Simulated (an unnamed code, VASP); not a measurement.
## Nb: VASP beside the unnamed code

Contents of INCAR:

```
ALGO     = Normal         # electronic algorithm
DIPOL    = 0.5 0.5 0.500
EDIFF    = 1E-6           # SCF threshold, eV
ENCUT    = 520            # plane-wave cutoff, eV
GGA      = PS             # functional
IDIPOL   = 3            
ISIF     = 2              # what is computed and relaxed
ISMEAR   = -1             # smearing method
LASPH    = T              # aspherical terms in the spheres
LCHARG   = F              # write CHGCAR
LDIPOL   = T            
LREAL    = F              # projectors in reciprocal space
LWAVE    = F              # write WAVECAR
NBANDS   = 26             # bands
NELM     = 60             # most SCF steps
PREC     = Accurate       # precision mode
SIGMA    = 0.05           # smearing width, eV
```

KPOINTS

```
k-points
0
Gamma
  10 10 1
```

POSCAR

```
Nb
1.0
    3.2722439174      0.0000000000      0.0000000000
    0.0000000000      3.2722439174      0.0000000000
    0.0000000000      0.0000000000     19.2722000000
Nb
3
Direct
    0.0000000000      0.0000000000      0.4258375869
    0.5000000000      0.5000000000      0.5000000343
    0.0000000000      0.0000000000      0.5741623788
```

Input for the unnamed code:

```yaml
crystal:
  lattice:
    - [3.2722439174, 0.0, 0.0]
    - [0.0, 3.2722439174, 0.0]
    - [0.0, 0.0, 19.2722]
  atoms:
    - { symbol: Nb, position: [0.0, 0.0, 0.4258375869] }
    - { symbol: Nb, position: [0.5, 0.5, 0.5000000343] }
    - { symbol: Nb, position: [0.0, 0.0, 0.5741623788] }
  periodic: [true, true, false]
kpoints:
  mp_grid: { grid: [10, 10, 1] }
scf:
  occupations: { method: fermi_dirac, width: 0.05 }
hamiltonian:
  xc: pbesol
  pseudopotentials: { kind: all_electron, lapw: { basis_error: 0.001 } }
output:
  forces: true
  stress: true
  eigenvalues: true
```

Alike in both runs: task single point; functional PBEsol; k mesh 10 × 10 × 1; occupations fermi-dirac, width 0.05 eV; no spin polarisation.

|  | VASP | unnamed code |
| --- | --- | --- |
| version | VASP 6.6.1 | unnamed code |
| potentials or method | VASP PAW PBE potentials, release 64 (Nb_sv) | all-electron LAPW, scalar-relativistic |
| plane-wave cutoff (eV) | 520 | see its input |

VASP gave:

| Item | Value |
| --- | --- |
| rms of the force components (eV/Å) | 0.007 |

**Question.** Which values does the unnamed code return?

**Answer.** rms of the force components (eV/Å): 0.001.

Atom by atom the forces differ by 0.006 eV/Å (rms over components). The unnamed code ran all-electron here, so the differences hold the error of VASP's frozen core and of both bases. The unnamed code warned: «slab_cell_height_set».

Caveats: the PAW data sets were made with another functional, which shifts forces and pressure a little (VASP).

Time and hardware:

- unnamed code: 101 s of wall time on 1 thread of an Arm Neoverse V1, started by `dft run input.yaml --threads 1 --pin off --max-ram 3584MiB --backend cpu --events-out ev --progress --plain --runs-dir out`.

Each run was timed once on a host shared with other jobs, which can slow it. A time includes anything else that the run computed. The unnamed code was a development build. These times show the scale of the cost.
